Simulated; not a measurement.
# Two states of TiTe

```
Ti Te
1.0
     6.04001    3.02000    3.02000
     3.02000    6.04001    3.02000
     3.02000    3.02000    6.04001
Ti Te
2 2
Direct
  0.00000 0.00000 0.00000
  0.50000 0.50000 0.50000
  0.25000 0.25000 0.25000
  0.75000 0.75000 0.75000
```

The numbers come from plane-wave PAW DFT: PBE, with U_eff = 5.09 eV on Ti d (all-electron-ortho-atomic projectors), 420 eV, 6×6×6 Γ-centred k points, fermi-dirac occupations (width 0.1 eV). Nothing was relaxed.

State A: Ti1 up, Ti2 down (collinear spin). State B: Ti1 up, Ti2 up (collinear spin).

Question: Compare the two self-consistent states.

Answer: State A is lower by 8.4 meV an atom at zero smearing.

```tsv
state	free energy (meV/atom)	largest moment in a small sphere (μB)	net moment (μB/cell)	gap on mesh (eV)	pressure (GPa)	largest force (eV/Å)
A	0.0	1.77	0.00	2.05	2.1	0.00
B	8.4	1.76	4.00	1.67	2.4	0.00
```

Origin: a known structure type with other elements, at an estimated volume, so it need not be a known compound. Caveats: no spin-orbit coupling, which can shift this gap by tenths of an eV.

Of two timed runs behind this (inputs of 4 atoms), the shorter took 3.6 min of wall time and the longer 4 min, on one thread (processor not recorded). The program was a development build.
